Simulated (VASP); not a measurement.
**FeNi (Tetrataenite): elastic constants with LDA**

The system is FeNi (Tetrataenite).

```
CELL_PARAMETERS angstrom
2.53300 0.00000 0.00000
0.00000 2.53300 0.00000
0.00000 0.00000 3.58200
ATOMIC_POSITIONS crystal
Ni 0.50000 0.50000 0.50000
Fe 0.00000 0.00000 0.00000
```

```
Program                   : VASP 6.6.1
Task                      : elastic constants
Functional                : LDA
Potentials or basis       : VASP PAW LDA potentials, release 64 (Ni, Fe)
Cutoff                    : 600 eV
k mesh                    : 7 × 7 × 6
Occupations               : fermi-dirac, width 0.05 eV
Spin                      : collinear spin, ferromagnetic start
Starting moments          : [1.0, 3.0] μB
Ions in elastic constants : relaxed
Further INCAR settings    : ALGO = Normal; EDIFF = 1e-08; IBRION = 6; POTIM = 0.015; NSW = 1; ISIF = 3
```

```
Relaxed volume                                          : 9.79 Å³/atom
Relaxed cell                                            : a = 2.374 Å, b = 2.374 Å, c = 3.476 Å, α = 90.00°, β = 90.00°, γ = 90.00°
Space group after relaxing (to 0.05 Å)                  : P4/mmm (No. 123)
Net moment                                              : 2.80 μB per cell
Site moments                                            : Ni +0.58; Fe +2.17 μB
Valence electrons inside the program's atomic spheres   : Ni 9.64; Fe 7.51
Voigt bulk modulus                                      : 308 GPa
Highest phonon frequency at Γ, LO-TO splitting left out : 326 cm⁻¹
```

Step by step:
| step | energy change (eV) | largest force (eV/Å) | pressure (GPa) | volume (Å³) |
| --- | --- | --- | --- | --- |
| 1 | 0.0000 | 0.0000 | -20.56 | 22.98 |
| 2 | 0.0790 | 0.0000 | 21.28 | 18.42 |
| 3 | 0.1095 | 0.0000 | -19.12 | 21.16 |
| 4 | 0.0080 | 0.0000 | -2.02 | 19.73 |
| 5 | 0.0070 | 0.0000 | -0.07 | 19.59 |
| 6 | 0.0071 | 0.0000 | 0.91 | 19.53 |
| 7 | 0.0015 | 0.0000 | 1.42 | 19.49 |
| 8 | 0.0005 | 0.0000 | 1.80 | 19.47 |
| 9 | 0.0019 | 0.0000 | -3.07 | 19.79 |
| 10 | -0.0001 | 0.0000 | -0.02 | 19.59 |

Final structure:
```
CELL_PARAMETERS angstrom
2.37363 0.00000 0.00000
0.00000 2.37363 0.00000
0.00000 0.00000 3.47636
ATOMIC_POSITIONS crystal
Ni 0.50000 0.50000 0.50000
Fe 0.00000 0.00000 0.00000
```

Phonon frequencies in cm⁻¹ (negative: imaginary):
| q point | frequencies |
| --- | --- |
| (0.000, 0.000, 0.000) | 0 0 0 224 224 326 |

Elastic tensor in Voigt notation (GPa, in the Cartesian axes of the cell as first typed):
```
554  85 259   0   0   0
 85 554 259   0   0   0
259 259 458   0   0   0
  0   0   0 185   0   0
  0   0   0   0 185   0
  0   0   0   0   0  51
```

Clamped-ion elastic tensor (GPa):
```
554  85 259   0   0   0
 85 554 259   0   0   0
259 259 458   0   0   0
  0   0   0 185   0   0
  0   0   0   0 185   0
  0   0   0   0   0  51
```

Pressure term: the pressures along x, y and z are 13.8, 13.8 and 13.1 GPa, from the first "in kB" line of OUTCAR. VASP's IBRION = 6 tables leave the pressure out of the nine constants of the upper-left block (C11, C12, …, C33). This is a convention, and it matters only for a stressed cell: the moduli and the test of stability need the slopes of stress against strain, which include it. So each of those nine had the mean of the pressures along its two axes added, and the others, such as C44, are unchanged. For a stress that isn't hydrostatic this is approximate, and the constants may still be off by about 0.7 GPa. That makes C11 554 GPa in place of 540, and the Voigt bulk modulus 308 GPa in place of 294.

It took 14 min on 1 thread of Intel(R) Xeon(R) Platinum 8259CL CPU @ 2.50GHz (Skylake/Cascade Lake), on a shared host, peak memory 0.24 GiB.
